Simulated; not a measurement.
# Ta3O: from a trial structure to a relaxed crystal

Theory: DFT PBE, scalar-relativistic, plane waves, PAW. Cutoff 420 eV, Γ-centred k mesh, Gaussian smearing, no spin polarisation in the final step.

Ta3O was placed on the anti-ReO3 structure type (Pm-3m, No. 221), with O in place of Re, Ta in place of O, at a guessed volume.

```yaml
crystal:
  lattice:
    - [4.17432, 0.00000, 0.00000]
    - [0.00000, 4.17432, 0.00000]
    - [0.00000, 0.00000, 4.17432]
  atoms:
    - { symbol: Ta, position: [0.50000, 0.00000, 0.00000] }
    - { symbol: Ta, position: [0.00000, 0.50000, 0.00000] }
    - { symbol: Ta, position: [0.00000, 0.00000, 0.50000] }
    - { symbol: O, position: [0.00000, 0.00000, 0.00000] }
```

Cell and atoms relax at zero pressure; the relaxation can't lower the symmetry of the start.

Energies over the elements count from the elements' standard structures at the same level (O₂ as a molecule), with no empirical corrections.

(1) Which crystal results?

(2) What are its volume, energy, density and gap?

## Answers

(1) It keeps Pm-3m (No. 221). The result has the ReO3 structure. Conventional cell: a = 4.192 Å. Ta is coordinated by 2 O at 2.10 Å; around O lie 6 Ta at 2.10 Å.

Space group Pm-3m (No. 221). a = 4.192 Å, b = 4.192 Å, c = 4.192 Å, α = 90.00°, β = 90.00°, γ = 90.00°
```json
{"atom": "Ta", "site": "3d", "symmetry": "4/mm.m", "x": "0.5000", "y": "0.0000", "z": "0.0000"}
{"atom": "O", "site": "1a", "symmetry": "m-3m", "x": "0.0000", "y": "0.0000", "z": "0.0000"}
```

(2) The volume per atom is 18.42 Å³, the density is 12.60 g/cm³ and the energy over the elements is 0.15 eV/atom. The gap on the 12×12×12 mesh is 0 eV (a metal).

The final run used a 12×12×12 mesh on its 4-atom cell and 0.10 eV smearing. The k mesh leaves about 4 meV/atom of noise in metals. Spin–orbit coupling is left out. A structure relaxed within its symmetry needn't be a true minimum.

Cost: 2 runs of about 0.32 core-minutes in all, on Intel Xeon 6975P-C (Granite Rapids) (shared hosts).